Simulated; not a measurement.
Theory: DFT PBE, scalar-relativistic, plane waves, PAW. Cutoff 420 eV, Γ-centred meshes of about 0.25 Å⁻¹ or finer for metals and 0.3 Å⁻¹ for insulators (2π included), Gaussian smearing. No spin polarisation.

Temperature and zero-point effects are left out.

Two relaxed structures of Hf2Pd2Se2Br2O3:

A.

```
Hf Pd Se Br O
1.0
     7.67722   -1.70971    0.00000
     7.67722    1.70971    0.00000
    -3.99941    0.00000   12.58754
Hf Pd Se Br O
2 2 2 2 3
Direct
  0.05486 0.05486 0.93856
  0.39372 0.39372 0.71691
  0.82080 0.82080 0.49036
  0.67714 0.67714 0.25693
  0.07768 0.07768 0.15435
  0.21009 0.21009 0.41200
  0.41355 0.41355 0.95480
  0.75396 0.75396 0.71349
  0.40299 0.40299 0.57873
  0.61446 0.61446 0.92698
  0.96906 0.96906 0.77831
```

B.

```
Hf Pd Se Br O
1.0
     5.76070    0.00000    0.00000
    -0.52247    5.84719    0.00000
    -1.48845   -0.88663    6.65037
Hf Pd Se Br O
2 2 2 2 3
Direct
  0.74540 0.39602 0.34989
  0.28763 0.45322 0.59401
  0.90854 0.13294 0.84849
  0.25249 0.90323 0.35874
  0.63469 0.40355 0.93716
  0.62597 0.78175 0.53023
  0.85273 0.99089 0.15355
  0.22526 0.82084 0.86223
  0.96040 0.28925 0.59026
  0.43233 0.24524 0.40864
  0.07457 0.58308 0.36682
```

Question: Which is lower in energy, and by how much?

Answer: A is lower, by 146 meV/atom. A has space group Cm (No. 8), 30.0 Å³/atom and a gap of 0.84 eV on its mesh; B has space group P1 (No. 1), 20.4 Å³/atom and a gap of 0.17 eV. Counting Br, O or Se atoms around Hf and Pd (for each partner element, those within 1.25 times its shortest distance or 1.15 times the sum of covalent radii, where it is the nearest in units of that sum or under 1.3; a plus sign parts groups by distance over the sum of covalent radii; a slash parts the counts of unlike sites), A has Hf 6, Pd 2+2/4 and B has Hf 6, Pd 4/5. In A, Hf on its first site is surrounded by 2 O at 1.97 Å, 1 O at 2.13 Å, 1 Se at 2.76 Å and 2 Br at 2.82 Å; around Pd on its first site lie 2 O at 2.23 Å, 2 Se at 2.41 Å, 1 Pd at 3.20 Å and 2 Hf at 3.33 Å; around Se on its first site lie 2 Pd at 2.42 Å and 1 Hf at 2.76 Å; around Br on its first site lie 2 Hf at 2.82 Å, 1 Hf at 3.06 Å and 3 O at 3.21–3.22 Å; O on its first site has 1 Hf at 1.87 Å and 2 Pd at 2.23 Å; 6 more sites not described. In B, Hf on its first site is surrounded by 3 O at 2.03–2.08 Å, 2 Se at 2.68–2.78 Å, 1 Br at 2.79 Å and 1 Hf at 3.18 Å; around Pd on its first site lie 1 O at 2.15 Å, 1 Br at 2.41 Å, 1 Se at 2.46 Å, 1 Br at 2.69 Å and 1 Se at 2.93 Å; Se on its first site has 1 Pd at 2.46 Å and 2 Hf at 2.78–2.80 Å; around Br on its first site lie 2 Pd at 2.41–2.55 Å and 1 Hf at 2.79 Å; O on its first site is surrounded by 2 Hf at 2.03 Å and 1 Pd at 2.15 Å; 6 more sites not described. Both come from trial cells of a structure search.

Weakly bound directions are ill-defined at this level, which has no dispersion term (Cm), and this can change margins and order among such cells. These runs have no spin–orbit coupling, which can matter for Hf. Kohn–Sham gaps at this level usually fall short of measured ones. Small gaps are read on the mesh alone, and bands can cross between its points. With atoms moved at random, A came back. B had no clear such test and can be a saddle point.

Time and hardware: of two of the runs behind this (PBE cell relaxation; inputs of 11 atoms), the shorter needed 15 s of wall time and the longer 15 min, on 1 to 16 threads of Intel Xeon 6975P-C (Granite Rapids). Launch command of the longer: `dft run input.yaml --threads 1 --pin off --max-ram 2816MiB --backend cpu --events-out ev --progress --plain --runs-dir out`. The hosts were shared with other jobs. The program was a development build.
